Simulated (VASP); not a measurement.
# CdF (Fm-3m) in VASP: further runs

The runs below take CdF through relaxation of cell and atoms, relaxation of the atoms, with r2SCAN+D3(BJ), r2SCAN, TPSSh, PBE, LDA.

All numbers are computed with VASP 6.6.1; they aren't measurements. Logs are shortened: lines on timing, memory, paths and dates and some standing lists are left out, and cuts for length are marked.

### 1 The crystal as given

The structure is cubic, space group Fm-3m (No. 225). Conventional cell: a = 5.062 Å, b = 5.062 Å, c = 5.062 Å, α = 90.00°, β = 90.00°, γ = 90.00°. Around Cd (site symmetry m-3m) lie 6 F at 2.53 Å. F (site symmetry m-3m) is surrounded by 6 Cd at 2.53 Å.

The cell was built by a generator and needn't be a form met in nature.

### 2 Relaxation of cell and atoms, r2SCAN+D3(BJ)

File INCAR:

```
SYSTEM = CdF
ALGO     = Normal         ! electronic algorithm
EDIFF    = 1E-6           ! SCF threshold, eV
EDIFFG   = -0.01          ! ionic threshold
ENCUT    = 600            ! plane-wave cutoff, eV
IBRION   = 2              ! ionic algorithm
ISIF     = 3              ! what is computed and relaxed
ISMEAR   = 0              ! smearing method
IVDW     = 12             ! dispersion correction
LASPH    = .True.         ! aspherical terms in the spheres
LCHARG   = .False.        ! write CHGCAR
LMIXTAU  = .True.       
LREAL    = .False.        ! projectors in reciprocal space
LWAVE    = .False.        ! write WAVECAR
METAGGA  = R2SCAN         ! meta-GGA
NELM     = 80             ! most SCF steps
NSW      = 60             ! ionic steps
PREC     = Accurate       ! precision mode
SIGMA    = 0.05           ! smearing width, eV
VDW_A1   = 0.49484001   
VDW_A2   = 5.73083694   
VDW_S6   = 1.0          
VDW_S8   = 0.78981345
```

File KPOINTS:

```
k-points
0
Gamma
  9 9 9
  0 0 0
```

File POSCAR:

```
CdF
1.0
    0.0000000000      2.5312012400      2.5312012400
    2.5312012400      0.0000000000      2.5312012400
    2.5312012400      2.5312012400      0.0000000000
Cd F
1 1
Direct
    0.0000000000      0.0000000000      0.0000000000
    0.5000000000      0.5000000000      0.5000000000
```

Potentials or basis: VASP PAW PBE potentials, release 64 (Cd, F).

Command:

```console
> cat potpaw_PBE.64/Cd/POTCAR potpaw_PBE.64/F/POTCAR > POTCAR
> mpirun -np 1 vasp_std > vasp.out
```

OUTCAR:

```text
SYSTEM = CdF
   EDIFF = 1E-6
   EDIFFG = -0.01
   ENCUT = 600
   IBRION = 2
   ISIF = 3
   ISMEAR = 0
   IVDW = 12
   LASPH = .True.
   LREAL = .False.
   METAGGA = R2SCAN
   NELM = 80
   NSW = 60
   PREC = Accurate
 IVDW          = 12

 ion  position               nearest neighbor table
   1  0.000  0.000  0.000-   2 2.53   2 2.53   2 2.53   2 2.53   2 2.53   2 2.53
   2  0.500  0.500  0.500-   1 2.53   1 2.53   1 2.53   1 2.53   1 2.53   1 2.53

  LATTYP: Found a face centered cubic cell.
 ALAT       =     5.0624024800

  Lattice vectors:

 A1 = (   0.0000000000,   2.5312012400,   2.5312012400)
 A2 = (   2.5312012400,   0.0000000000,   2.5312012400)
 A3 = (   2.5312012400,   2.5312012400,   0.0000000000)

Analysis of symmetry for initial positions (statically):
=====================================================================
 Subroutine PRICEL returns:
 Original cell was already a primitive cell.

 Routine SETGRP: Setting up the symmetry group for a
 face centered cubic supercell.

 Subroutine GETGRP returns: Found 48 space group operations
 (whereof 48 operations were pure point group operations)
 out of a pool of 48 trial point group operations.

The static configuration has the point symmetry O_h .

Analysis of symmetry for dynamics (positions and initial velocities):
=====================================================================
 Subroutine PRICEL returns:
 Original cell was already a primitive cell.

 Routine SETGRP: Setting up the symmetry group for a
 face centered cubic supercell.

 Subroutine GETGRP returns: Found 48 space group operations
 (whereof 48 operations were pure point group operations)
 out of a pool of 48 trial point group operations.

The dynamic configuration has the point symmetry O_h .

 Subroutine INISYM returns: Found 48 space group operations
 (whereof 48 operations are pure point group operations),
 and found     1 'primitive' translations

----------------------------------------------------------------------------------------

                                     Primitive cell

  volume of cell :      32.4347

  direct lattice vectors                    reciprocal lattice vectors
     0.000000000  2.531201240  2.531201240    -0.197534669  0.197534669  0.197534669
     2.531201240  0.000000000  2.531201240     0.197534669 -0.197534669  0.197534669
     2.531201240  2.531201240  0.000000000     0.197534669  0.197534669 -0.197534669

  length of vectors
     3.579659123  3.579659123  3.579659123     0.342140084  0.342140084  0.342140084

  position of ions in fractional coordinates (direct lattice)
     0.000000000  0.000000000  0.000000000
     0.500000000  0.500000000  0.500000000

  ion indices of the primitive-cell ions
   primitive index   ion index
                 1           1
                 2           2

----------------------------------------------------------------------------------------

 KPOINTS: k-points

Automatic generation of k-mesh.
 Grid dimensions read from file:
 generate k-points for:    9    9    9

 Generating k-lattice:

  Cartesian coordinates                     Fractional coordinates (reciprocal lattice)
    -0.021948297  0.021948297  0.021948297     0.111111111  0.000000000  0.000000000
     0.021948297 -0.021948297  0.021948297     0.000000000  0.111111111  0.000000000
     0.021948297  0.021948297 -0.021948297     0.000000000  0.000000000  0.111111111

  Length of vectors
     0.038015565  0.038015565  0.038015565

  Shift w.r.t. Gamma in fractional coordinates (k-lattice)
     0.000000000  0.000000000  0.000000000

 Subroutine IBZKPT returns following result:
[... 63 lines left out ...]
   EFERMI =   0.00;   METHOD = LEGACY
   ISMEAR =     0;   SIGMA  =   0.05  broadening in eV -4-tet -1-fermi 0-gaus
   EFERMI_NEDOS =   21; number of points for ismear=-14 and -15
   IALGO  =     38    algorithm
   IMIX   =      4    mixing-type and parameters
     AMIX     =   0.40;   BMIX     =  1.00
     AMIX_MAG =   1.60;   BMIX_MAG =  1.00
  volume/ion in A,a.u.               =      16.22       109.44
  Fermi-wavevector in a.u.,A,eV,Ry     =   1.369796  2.588540 25.529186  1.876342
  Thomas-Fermi vector in A             =   2.495640
   LORBIT       =      0    0 simple, 1 ext, 2 COOP (PROOUT), +10 PAW based schemes
   METAGGA = R2SCAN    functional components
   LHFCALC =     F    Hartree Fock is set to
   AEXX    =    0.0000 exact exchange contribution
   IVDW    =    12    specifies the selected vdW correction
   LEPSILON=     F    determine dielectric tensor
   LRPA    =     F    only Hartree local field effects (RPA)
 conjugate gradient relaxation of ions
 non-spin polarized calculation
 Gauss-broadening in eV      SIGMA  =   0.05
  energy-cutoff  :      600.00
  volume of cell :       32.43
 maximum number of plane-waves:      1094
 NGX is ok and might be reduce to    30
   NGX = 15   NGY = 15   NGZ = 15

--------------------------------------- Ionic step        1  -------------------------------------------

 number of electron      18.9999995 magnetization

 Free energy of the ion-electron system (eV)
  ---------------------------------------------------
  ext. energy  EPLUGINS =         0.00000000
  ---------------------------------------------------
  free energy    TOTEN  =       -25.98445518 eV

  energy without entropy =      -25.98412069  energy(sigma->0) =      -25.98428794

------------------------ aborting loop because EDIFF is reached ----------------------------------------

 Edisp (eV)   -0.20379

 E8    (eV) :    -0.0634

  FORCE on cell =-STRESS in cart. coord.  units (eV):
  Direction    XX          YY          ZZ          XY          YZ          ZX
  --------------------------------------------------------------------------------------
  -------------------------------------------------------------------------------------
  Total       0.03218     0.03218     0.03218    -0.00000     0.00000     0.00000
  in kB       1.58944     1.58944     1.58944    -0.00000     0.00000     0.00000
  external pressure =        1.59 kB  Pullay stress =        0.00 kB

 VOLUME and BASIS-vectors are now :
 -----------------------------------------------------------------------------
  energy-cutoff  :      600.00
  volume of cell :       32.43
      direct lattice vectors                 reciprocal lattice vectors
     0.000000000  2.531201240  2.531201240    -0.197534669  0.197534669  0.197534669
     2.531201240  0.000000000  2.531201240     0.197534669 -0.197534669  0.197534669
     2.531201240  2.531201240  0.000000000     0.197534669  0.197534669 -0.197534669

 POSITION                                       TOTAL-FORCE (eV/Angst)
 -----------------------------------------------------------------------------------
      0.00000      0.00000      0.00000         0.000000      0.000000      0.000000
      2.53120      2.53120      2.53120        -0.000000     -0.000000     -0.000000
 -----------------------------------------------------------------------------------
    total drift:                                0.000000      0.000000      0.000000

  FREE ENERGIE OF THE ION-ELECTRON SYSTEM (eV)
  ---------------------------------------------------
  free  energy   TOTEN  =       -26.1882497040 eV

  energy  without entropy=      -26.1879152068  energy(sigma->0) =      -26.18808246

--------------------------------------- Ionic step        2  -------------------------------------------

 number of electron      18.9999995 magnetization

 Free energy of the ion-electron system (eV)
  ---------------------------------------------------
  ext. energy  EPLUGINS =         0.00000000
  ---------------------------------------------------
  free energy    TOTEN  =       -25.98497240 eV

  energy without entropy =      -25.98464435  energy(sigma->0) =      -25.98480838

 E-fermi :   3.0120     XC(G=0): -10.9129

 val. band max:        2.9345281692   @ k =   0.4444   0.4444   0.0000
 cond. band min:       3.0165633757   @ k =   0.4444   0.0000   0.0000
 fundamental gap:      0.0820352065
 Fermi energy:         3.0119592414

 k-point     1 :       0.0000    0.0000    0.0000
  band No.  band energies     occupation
      1     -23.4007      2.00000
      2      -6.8139      2.00000
      3      -6.8139      2.00000
      4      -6.8139      2.00000
      5      -6.6184      2.00000
      6      -6.6184      2.00000
      7      -3.5001      2.00000
      8      -3.5001      2.00000
      9      -3.5001      2.00000
     10      -1.8804      2.00000
     11      14.7553      0.00000
     12      15.5523      0.00000
     13      15.5523      0.00000
[... 354 lines left out ...]
  band No.  band energies     occupation
      1     -23.2760      2.00000
      2      -7.0487      2.00000
      3      -6.6382      2.00000
      4      -6.4736      2.00000
      5      -6.4477      2.00000
      6      -6.4477      2.00000
      7      -4.7242      2.00000
      8      -3.8878      2.00000
      9      -3.8878      2.00000
     10       2.9345      1.97148
     11       6.2778      0.00000
     12      10.7854      0.00000
     13      10.9710      0.00000

 [... further k-points ...]

------------------------ aborting loop because EDIFF is reached ----------------------------------------

 Edisp (eV)   -0.20331

 E8    (eV) :    -0.0632

  FORCE on cell =-STRESS in cart. coord.  units (eV):
  Direction    XX          YY          ZZ          XY          YZ          ZX
  --------------------------------------------------------------------------------------
  -------------------------------------------------------------------------------------
  Total      -0.00388    -0.00388    -0.00388     0.00000     0.00000     0.00000
  in kB      -0.19116    -0.19116    -0.19116     0.00000     0.00000     0.00000
  external pressure =       -0.19 kB  Pullay stress =        0.00 kB

 VOLUME and BASIS-vectors are now :
 -----------------------------------------------------------------------------
  energy-cutoff  :      600.00
  volume of cell :       32.51
      direct lattice vectors                 reciprocal lattice vectors
    -0.000000000  2.533165830  2.533165830    -0.197381472  0.197381472  0.197381472
     2.533165830  0.000000000  2.533165830     0.197381472 -0.197381472  0.197381472
     2.533165830  2.533165830  0.000000000     0.197381472  0.197381472 -0.197381472

 POSITION                                       TOTAL-FORCE (eV/Angst)
 -----------------------------------------------------------------------------------
      2.53317      2.53317      0.00000        -0.000000      0.000000     -0.000000
      2.53317      2.53317      2.53317         0.000000     -0.000000      0.000000
 -----------------------------------------------------------------------------------
    total drift:                                0.000000      0.000000      0.000000

  FREE ENERGIE OF THE ION-ELECTRON SYSTEM (eV)
  ---------------------------------------------------
  free  energy   TOTEN  =       -26.1882777995 eV

  energy  without entropy=      -26.1879497444  energy(sigma->0) =      -26.18811377

 reached required accuracy - stopping structural energy minimisation
```

It took 2.3 min on 1 thread of Intel Xeon Platinum 8259CL at 2.50GHz (Skylake/Cascade Lake), shared host; peak memory 0.2 GiB.

Results:

* Free energy: -26.1883 eV
* Relaxed volume: 16.26 Å³/atom
* Relaxed cell: a = 3.582 Å, b = 3.582 Å, c = 3.582 Å, α = 60.00°, β = 60.00°, γ = 60.00°
* Space group after relaxing (to 0.05 Å): Fm-3m (No. 225)
* Energy gained by relaxing: 0.0 meV/atom
* Ionic steps: 2
* Pressure after relaxing: 0.0 GPa
* Band gap on the k mesh: none (metal or under the smearing width)
* Dispersion energy per atom: -0.102 eV

Final structure:
```xyz
2
Lattice="0.0000 2.5332 2.5332 2.5332 0.0000 2.5332 2.5332 2.5332 0.0000" Properties=species:S:1:pos:R:3 pbc="T T T"
Cd    2.5332    2.5332    0.0000
F     2.5332    2.5332    2.5332
```

Levels at points of the mesh, in eV from the Fermi level:
```csv
k point,band 8,band 9,band 10,band 11,band 12,band 13
"(0.00, 0.00, 0.00)",-6.51,-6.51,-4.89,11.74,12.54,12.54
```

Caveat: the PAW data sets were made with another functional, which shifts forces and pressure a little; an odd number of electrons without spin polarisation forces a metal; a magnetic or distorted state may lie lower; pairwise dispersion overbinds metals, which lowers pressure and volume.

### 3 Relaxation of the atoms, r2SCAN (atoms moved at random, drawn with an rms of 0.1 Å)

File INCAR:

```
ALGO     = Normal         # electronic algorithm
EDIFF    = 1E-6           # SCF threshold, eV
EDIFFG   = -0.02          # ionic threshold
ENCUT    = 520            # plane-wave cutoff, eV
IBRION   = 2              # ionic algorithm
ISIF     = 2              # what is computed and relaxed
ISMEAR   = 0              # smearing method
LASPH    = True           # aspherical terms in the spheres
LCHARG   = False          # write CHGCAR
LMIXTAU  = True         
LREAL    = False          # projectors in reciprocal space
LWAVE    = False          # write WAVECAR
METAGGA  = R2SCAN         # meta-GGA
NELM     = 60             # most SCF steps
NSW      = 60             # ionic steps
PREC     = Accurate       # precision mode
SIGMA    = 0.05           # smearing width, eV
```

File KPOINTS:

```
k-points
0
Gamma
  7 7 7
```

File POSCAR:

```
CdF
1.0
    0.0000000000      2.5312012400      2.5312012400
    2.5312012400      0.0000000000      2.5312012400
    2.5312012400      2.5312012400      0.0000000000
Cd F
1 1
Direct
    0.0174520000      0.0324820000     -0.0099900000
    0.5303350000      0.5023310000      0.4974970000
```

Potentials or basis: VASP PAW PBE potentials, release 64 (Cd, F).

Command:

```console
> cat potpaw_PBE.64/Cd/POTCAR potpaw_PBE.64/F/POTCAR > POTCAR
> mpirun -np 1 vasp_std > vasp.out
```

OUTCAR:

```text
EDIFF = 1E-6
   EDIFFG = -0.02
   ENCUT = 520
   IBRION = 2
   ISIF = 2
   ISMEAR = 0
   LASPH = True
   LREAL = False
   METAGGA = R2SCAN
   NELM = 60
   NSW = 60
   PREC = Accurate

 ion  position               nearest neighbor table
   1  0.017  0.032  0.990-   2 2.47   2 2.48   2 2.49   2 2.58   2 2.58   2 2.59
   2  0.530  0.502  0.497-   1 2.47   1 2.48   1 2.49   1 2.58   1 2.58   1 2.59

  LATTYP: Found a face centered cubic cell.
 ALAT       =     5.0624024800

  Lattice vectors:

 A1 = (   0.0000000000,   2.5312012400,   2.5312012400)
 A2 = (   2.5312012400,   0.0000000000,   2.5312012400)
 A3 = (   2.5312012400,   2.5312012400,   0.0000000000)

Analysis of symmetry for initial positions (statically):
=====================================================================
 Subroutine PRICEL returns:
 Original cell was already a primitive cell.

 Routine SETGRP: Setting up the symmetry group for a
 face centered cubic supercell.

 Subroutine GETGRP returns: Found  1 space group operations
 (whereof  1 operations were pure point group operations)
 out of a pool of 48 trial point group operations.

The static configuration has the point symmetry C_1 .

Analysis of symmetry for dynamics (positions and initial velocities):
=====================================================================
 Subroutine PRICEL returns:
 Original cell was already a primitive cell.

 Routine SETGRP: Setting up the symmetry group for a
 face centered cubic supercell.

[... 302 lines left out ...]
  ext. energy  EPLUGINS =         0.00000000
  ---------------------------------------------------
  free energy    TOTEN  =       -25.99661559 eV

  energy without entropy =      -25.99602339  energy(sigma->0) =      -25.99631949

 E-fermi :   2.8640     XC(G=0): -10.9286

 val. band max:        2.7959108991   @ k =   0.0000   0.0000   0.4286
 cond. band min:       2.8681843172   @ k =   0.4286   0.0000   0.4286
 fundamental gap:      0.0722734181
 Fermi energy:         2.8639815077

 k-point     1 :       0.0000    0.0000    0.0000
  band No.  band energies     occupation
      1     -23.3863      2.00000
      2      -6.8070      2.00000
      3      -6.8065      2.00000
      4      -6.8064      2.00000
      5      -6.6114      2.00000
      6      -6.6110      2.00000
      7      -3.4824      2.00000
      8      -3.4823      2.00000
      9      -3.4821      2.00000
     10      -1.8694      2.00000
     11      14.7705      0.00000
     12      15.5798      0.00000
     13      15.5902      0.00000
[... 354 lines left out ...]
  band No.  band energies     occupation
      1     -23.3126      2.00000
      2      -7.0492      2.00000
      3      -6.9274      2.00000
      4      -6.8130      2.00000
      5      -6.6939      2.00000
      6      -6.5502      2.00000
      7      -4.3423      2.00000
      8      -3.3905      2.00000
      9      -3.2364      2.00000
     10       0.7169      2.00000
     11       9.3751      0.00000
     12      11.3204      0.00000
     13      12.1937      0.00000

 [... further k-points ...]

------------------------ aborting loop because EDIFF is reached ----------------------------------------

  FORCE on cell =-STRESS in cart. coord.  units (eV):
  Direction    XX          YY          ZZ          XY          YZ          ZX
  --------------------------------------------------------------------------------------
  -------------------------------------------------------------------------------------
  Total        0.2314017      0.2308824      0.2294216      0.0004810      0.0002440     -0.0000044
  in kB       11.4305510     11.4048967     11.3327382      0.0237608      0.0120522     -0.0002173
  external PRESSURE =      11.3893953 kB  Pullay stress =       0.0000000 kB
[... 17 lines left out ...]
  FREE ENERGIE OF THE ION-ELECTRON SYSTEM (eV)
  ---------------------------------------------------
  free  energy   TOTEN  =       -25.9966155867 eV

  energy  without entropy=      -25.9960233892  energy(sigma->0) =      -25.99631949

 reached required accuracy - stopping structural energy minimisation
```

CONTCAR:

```text
CdF
   1.00000000000000
     0.0000000000000000    2.5312012400000001    2.5312012400000001
     2.5312012400000001    0.0000000000000000    2.5312012400000001
     2.5312012400000001    2.5312012400000001    0.0000000000000000
  Cd              F
     1     1
Direct
     0.0259981666211440    0.0131933649590131    0.9946136301220150
     0.5217888333788555    0.5216196350409867    0.4928933698779859

  0.00000000E+00  0.00000000E+00  0.00000000E+00
  0.00000000E+00  0.00000000E+00  0.00000000E+00
```

It took 16 min on 1 thread of Intel Xeon Platinum 8259CL at 2.50GHz (Skylake/Cascade Lake), shared host; peak memory 0.23 GiB.

What came out:

| Quantity | Value |
| --- | --- |
| Free energy | -25.9966 eV |
| Energy gained by relaxing | 1.1 meV/atom |
| Ionic steps | 5 |
| Pressure after relaxing | 1.1 GPa |
| Largest force after relaxing | 0.015 eV/Å |
| Band gap on the k mesh | none (metal or under the smearing width) |

Forces on the atoms (eV/Å):
```
Cd   0.010 -0.009  0.006
F   -0.010  0.009 -0.006
```

Step by step:
```
step  energy change (eV)  largest force (eV/Å)  pressure (GPa)
   1              0.0000                0.0535            1.29
   2             -0.0003                0.0505            1.28
   3             -0.0010                0.0427            1.22
   4             -0.0019                0.0263            1.15
   5             -0.0021                0.0148            1.14
```

Final structure:
```xyz
2
Lattice="0.0000 2.5312 2.5312 2.5312 0.0000 2.5312 2.5312 2.5312 0.0000" Properties=species:S:1:pos:R:3 pbc="T T T"
Cd    2.5510    2.5834    0.0992
F     2.5679    2.5684    2.6411
```

Levels at points of the mesh, in eV from the Fermi level:
```csv
k point,band 6,band 7,band 8,band 9,band 10,band 11,band 12,band 13
"(0.00, 0.00, 0.00)",-9.47,-6.35,-6.35,-6.35,-4.73,11.91,12.72,12.73
```

Caveat: the PAW data sets were made with another functional, which shifts forces and pressure a little; an odd number of electrons without spin polarisation forces a metal; a magnetic or distorted state may lie lower.

(Continued in part 2 of 2.)
